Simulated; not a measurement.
# Hg2TeSe: how the settings move a single-point run

How sensitive is a single-point run of Hg2TeSe to its settings? A reference run comes first, then two runs with altered input. The cell is built on a prototype (ordering on zincblende) and needn't be the phase found in nature.

Method: reference: DFT, HSE06, plane waves, PAW.

2 further runs of the same task are left out: 2 that didn't finish.

### 1 The starting structure

The structure is tetragonal, space group P-4m2 (No. 115). The conventional cell has a = 4.522 Å, b = 4.522 Å, c = 6.356 Å, α = 90.00°, β = 90.00°, γ = 90.00°. Se (site symmetry -4m2) has 4 Hg at 2.71 Å as nearest neighbours. Around Hg (site symmetry 2mm) lie 2 Se at 2.71 Å and 2 Te at 2.82 Å. Around Te (site symmetry -4m2) lie 4 Hg at 2.82 Å.

As a file:

```
CELL_PARAMETERS angstrom
4.52172 0.00000 0.00000
0.00000 4.52172 0.00000
0.00000 0.00000 6.35616
ATOMIC_POSITIONS crystal
Se 0.00000 0.00000 0.00000
Hg 0.00000 0.50000 0.76546
Te 0.50000 0.50000 0.50000
Hg 0.50000 0.00000 0.23454
```

### 2 The reference run

input.yaml

```yaml
crystal:
  lattice:
    - [4.5217161779, 0.0, 0.0]
    - [0.0, 4.5217161779, 0.0]
    - [0.0, 0.0, 6.3561645531]
  atoms:
    - { symbol: Se, position: [0.0, 0.0, 0.0] }
    - { symbol: Hg, position: [0.0, 0.5, 0.765458286] }
    - { symbol: Te, position: [0.5, 0.5, 0.5] }
    - { symbol: Hg, position: [0.5, 0.0, 0.234541714] }
kpoints:
  mp_grid: { grid: [4, 4, 2] }
hamiltonian:
  xc: hse06
scf:
  occupations: { method: fermi_dirac, width: 0.02 }
  n_extra_bands: 5
output:
  forces: true
  stress: true
  eigenvalues: true
```

Started as:

```bash
$ dft run input.yaml --threads 4 --pin off --max-ram 3686MiB --backend cpu --events-out ev --progress --plain --runs-dir out
```

Output, cut to the lines that bear on the results:

```text
Warning: output.stress: scf.convergence.dr2_threshold = 1e-7 eV (the SCF's general default) is looser than the 4e-10 eV advised for a printed stress (1e-10 eV for each atom of the cell: 4). What an SCF threshold leaves in a stress goes as its square root, and in the free energy as the [...]
Warning: output.stress: scf.exx.energy_threshold = 1e-6 eV is looser than the 4e-8 eV advised for a stress under a hybrid functional (1e-8 eV for each atom of the cell: 4). Every SCF of the exchange loop can meet its threshold on dr2 while the loop round them stops early: no threshold on [...]
Warning: RAYON_NUM_THREADS=4 ignored (pool sized by the plan → 4); use --threads N
scf.n_extra_bands = 5 over 36 filled bands (N_el = 72.0): the run solves 41 bands
[...]
Pseudopotentials: kind: paw
Pseudopotential: Se, paw, valence charge 16, recommended cutoff 420 eV (normal), Se.paw
Pseudopotential: Hg, paw, valence charge 20, recommended cutoff 420 eV (normal), Hg.paw
Pseudopotential: Te, paw, valence charge 16, recommended cutoff 420 eV (normal), Te.paw
Functional definition: HSE06
[...]
Crystal: 4 atoms, lattice volume = 129.958 Å³
Basis set: ecut = 420 eV, 2509 PW (Γ), exchange–correlation on 64×64×90 points (8 copies of the dense FFT grid, shifted against one another)
Bands: 41, of which v1, the nominal top of the filled ones, is band 36 counted from 1 (35 counted from 0)
Symmetry: 8 space group operations
Space group: P-4m2 (ITA 115), of the structure as read, at distance tolerance 5.1e-5 Å
k-points: 12 of 32
[...]
SCF iter   1: F=—  HF=-40076.605061 eV  |F-HF|=—  |Δ(HF+E_count)|=         —  Δρ=2.39e-3  dr2=8.42e-3  ethr=1.77e-3  ⟨swp⟩=7.8  Hψ=1971  notcnv=0
[...]
Frozen-core exchange: fock
[...]
SCF 2 stopped early in 6 iterations: F = -40089.276212 eV  dr2 = 5.32e-7
[...]
hybrid outer 1: dexx = +2.354e-2 eV, tail = 1.68e-4 eV
[...]
Frozen-core exchange: fock
[...]
SCF iter   5: F=-40089.276604 eV  HF=-40089.276604 eV  |F-HF|=2.76e-10  |Δ(HF+E_count)|=   1.19e-8  Δρ=1.11e-6  dr2=6.85e-10  ethr=5.01e-11  ⟨swp⟩=3.3  Hψ=994  notcnv=0
[...]
hybrid outer 2: dexx = +1.174e-6 eV, tail = 5.39e-8 eV, Δε = 2.88e-3 eV (about 7.75e-5 eV left of the loop's levels), ΔF = 7.69e-4 eV/Å (tail 2.95e-4)
hybrid SCF converged: 2 outer / 11 inner (+8 warm-up), last move |dexx| = 1.17e-6 eV, tail = 5.39e-8 eV
Stability not checked: this state was not tested for a lower state beside it, because the functional holds exact exchange (a hybrid, or Hartree-Fock), whose exchange loop this test does not read (fock_operator; see scf.lower_state_search)
Free energy (F): -40089.276604 eV
Frozen-core exchange: fock
[...]
E sigma→0 (E₀):  -40089.275668 eV
Entropy (-TS):   -0.001872 eV (-0.468 meV/atom)
Fermi energy:    7.577987 eV
[...]
--- Forces (eV/Å), atoms counted from 1 ---
  atom   1  Se     0.00000000     0.00000000    -0.00000000
  atom   2  Hg    -0.00000000    -0.00000000     0.00381282
  atom   3  Te     0.00000000    -0.00000000    -0.00000000
  atom   4  Hg    -0.00000000    -0.00000000    -0.00381282
[...]
--- Stress (GPa, compression-positive) ---
        0.012298       0.000000       0.000000
        0.000000       0.012298       0.000000
        0.000000       0.000000      -0.017163
  P = ⅓ Tr σ = 0.0025 GPa (0.025 kbar)
--- Band table (eV; the first three rows and the last of 12) ---
[...]
```

It took 43 s on 4 threads of Arm Neoverse V1, shared host; peak memory 1.9 GiB.

### 3 Changed: ecutrho_ratio 12

input.yaml, as its differences from that of step 2:

```diff
@@ -17,2 +17,3 @@
   n_extra_bands: 5
+  max_iter: 77
 output:
@@ -21 +22,3 @@
   eigenvalues: true
+basis:
+  ecutrho_ratio: 12
```

Started as:

```bash
$ dft run input.yaml --threads 4 --pin off --max-ram 3686MiB --backend cpu --events-out ev --progress --plain --runs-dir out
```

Output, cut to the lines that bear on the results:

```text
Warning: output.stress: scf.convergence.dr2_threshold = 1e-7 eV (the SCF's general default) is looser than the 4e-10 eV advised for a printed stress (1e-10 eV for each atom of the cell: 4). What an SCF threshold leaves in a stress goes as its square root, and in the free energy as the [...]
Warning: output.stress: scf.exx.energy_threshold = 1e-6 eV is looser than the 4e-8 eV advised for a stress under a hybrid functional (1e-8 eV for each atom of the cell: 4). Every SCF of the exchange loop can meet its threshold on dr2 while the loop round them stops early: no threshold on [...]
Warning: RAYON_NUM_THREADS=4 ignored (pool sized by the plan → 4); use --threads N
scf.n_extra_bands = 5 over 36 filled bands (N_el = 72.0): the run solves 41 bands
[...]
[... 5 set-up lines as earlier in the session ...]
[...]
Crystal: 4 atoms, lattice volume = 129.958 Å³
[...]
SCF iter   5: F=-40089.276597 eV  HF=-40089.276597 eV  |F-HF|=2.47e-10  |Δ(HF+E_count)|=   1.15e-8  Δρ=1.09e-6  dr2=6.49e-10  ethr=4.87e-11  ⟨swp⟩=3.3  Hψ=994  notcnv=0
[...]
hybrid outer 2: dexx = +1.174e-6 eV, tail = 5.38e-8 eV, Δε = 2.88e-3 eV (about 7.75e-5 eV left of the loop's levels), ΔF = 7.66e-4 eV/Å (tail 2.93e-4)
hybrid SCF converged: 2 outer / 11 inner (+8 warm-up), last move |dexx| = 1.17e-6 eV, tail = 5.38e-8 eV
Stability not checked: this state was not tested for a lower state beside it, because the functional holds exact exchange (a hybrid, or Hartree-Fock), whose exchange loop this test does not read (fock_operator; see scf.lower_state_search)
Free energy (F): -40089.276598 eV
Frozen-core exchange: fock
[...]
E sigma→0 (E₀):  -40089.275662 eV
Entropy (-TS):   -0.001872 eV (-0.468 meV/atom)
Fermi energy:    7.577986 eV
[...]
--- Forces (eV/Å), atoms counted from 1 ---
  atom   1  Se     0.00000000     0.00000000    -0.00000000
  atom   2  Hg    -0.00000000    -0.00000000     0.00381503
  atom   3  Te     0.00000000    -0.00000000    -0.00000000
  atom   4  Hg    -0.00000000    -0.00000000    -0.00381503
[...]
--- Stress (GPa, compression-positive) ---
        0.012280       0.000000       0.000000
        0.000000       0.012280       0.000000
        0.000000       0.000000      -0.017191
  P = ⅓ Tr σ = 0.0025 GPa (0.025 kbar)
--- Band table (eV; the first three rows and the last of 12) ---
[...]
```

Run time: 51 s. Hardware: 4 threads of Arm Neoverse V1, shared host; peak memory 2.1 GiB.

Changing the numerical grids leaves the energy as it was (0.0 meV/atom).

### 4 Changing settings: mp_grid.grid [4, 4, 4]

input.yaml, as its differences from that of step 2:

```diff
@@ -11,3 +11,3 @@
 kpoints:
-  mp_grid: { grid: [4, 4, 2] }
+  mp_grid: { grid: [4, 4, 4] }
 hamiltonian:
```

Started as:

```bash
$ dft run input.yaml --threads 4 --pin off --max-ram 3686MiB --backend cpu --events-out ev --progress --plain --runs-dir out
```

Output, cut to the lines that bear on the results:

```text
Warning: output.stress: scf.convergence.dr2_threshold = 1e-7 eV (the SCF's general default) is looser than the 4e-10 eV advised for a printed stress (1e-10 eV for each atom of the cell: 4). What an SCF threshold leaves in a stress goes as its square root, and in the free energy as the [...]
Warning: output.stress: scf.exx.energy_threshold = 1e-6 eV is looser than the 4e-8 eV advised for a stress under a hybrid functional (1e-8 eV for each atom of the cell: 4). Every SCF of the exchange loop can meet its threshold on dr2 while the loop round them stops early: no threshold on [...]
Warning: RAYON_NUM_THREADS=4 ignored (pool sized by the plan → 4); use --threads N
scf.n_extra_bands = 5 over 36 filled bands (N_el = 72.0): the run solves 41 bands
[...]
[... 5 set-up lines as earlier in the session ...]
[...]
Crystal: 4 atoms, lattice volume = 129.958 Å³
[...]
SCF iter   5: F=-40089.284146 eV  HF=-40089.284146 eV  |F-HF|=3.20e-10  |Δ(HF+E_count)|=   6.49e-9  Δρ=9.42e-7  dr2=5.33e-10  ethr=2.84e-11  ⟨swp⟩=3.3  Hψ=1516  notcnv=0  defer=2
[...]
hybrid outer 2: dexx = +1.199e-6 eV, tail = 5.52e-8 eV, Δε = 2.33e-3 eV (about 6.36e-5 eV left of the loop's levels), ΔF = 2.60e-3 eV/Å (tail 9.54e-4)
hybrid SCF converged: 2 outer / 11 inner (+9 warm-up), last move |dexx| = 1.20e-6 eV, tail = 5.52e-8 eV
Stability not checked: this state was not tested for a lower state beside it, because the functional holds exact exchange (a hybrid, or Hartree-Fock), whose exchange loop this test does not read (fock_operator; see scf.lower_state_search)
Free energy (F): -40089.284147 eV
Frozen-core exchange: fock
[...]
E sigma→0 (E₀):  -40089.283641 eV
Entropy (-TS):   -0.001012 eV (-0.253 meV/atom)
Fermi energy:    7.570854 eV
[...]
--- Forces (eV/Å), atoms counted from 1 ---
  atom   1  Se     0.00000000    -0.00000000    -0.00000000
  atom   2  Hg    -0.00000000     0.00000000    -0.01264981
  atom   3  Te     0.00000000    -0.00000000    -0.00000000
  atom   4  Hg    -0.00000000     0.00000000     0.01264981
[...]
--- Stress (GPa, compression-positive) ---
        0.003196       0.000000       0.000000
        0.000000       0.003196      -0.000000
        0.000000      -0.000000      -0.117578
  P = ⅓ Tr σ = -0.0371 GPa (-0.371 kbar)
--- Band table (eV; the first three rows and the last of 18) ---
[...]
```

Wall time 69 s (4 threads of Arm Neoverse V1, shared host); peak memory 3 GiB.

Changing the k-point mesh moves the energy by -1.9 meV/atom. Sampling errors of the energy have no fixed sign. Cost: 20 SCF cycles against 19, 69 s against 43 s.

### 5 All runs together

```
                      run     ending  energy change  pressure (GPa)  gap (eV)  force (eV/Å)  cycles  time
                reference  converged              0             0.0      0.00          0.00      19  43 s
      1: ecutrho_ratio 12  converged   0.0 meV/atom             0.0      0.00          0.00      19  51 s
2: mp_grid.grid [4, 4, 4]  converged  -1.9 meV/atom             0.0      0.00          0.01      20  69 s
```

Residual by cycle in the longest SCF loop of each run; runs are numbered as in the table. The quantity is the density residual dr2, in eV.

```
cycle  reference    run 1    run 2
    1    0.00842  0.00842   0.0088
    2    0.00253  0.00253   0.0033
    3     4.0e-4   4.0e-4   3.0e-4
    4     3.3e-5   3.3e-5   2.7e-5
    5     5.0e-6   5.0e-6   3.9e-6
    6     1.9e-7   1.9e-7   1.7e-7
    7     1.1e-8   1.1e-8   1.2e-8
    8    8.1e-10  7.7e-10   1.1e-9
    9          -        -  1.3e-10
```

What this shows: Of the converged runs whose energies compare with the reference's, «mp_grid.grid [4, 4, 4]» moves the energy most (-1.9 meV/atom) and «ecutrho_ratio 12» least (0.0 meV/atom).
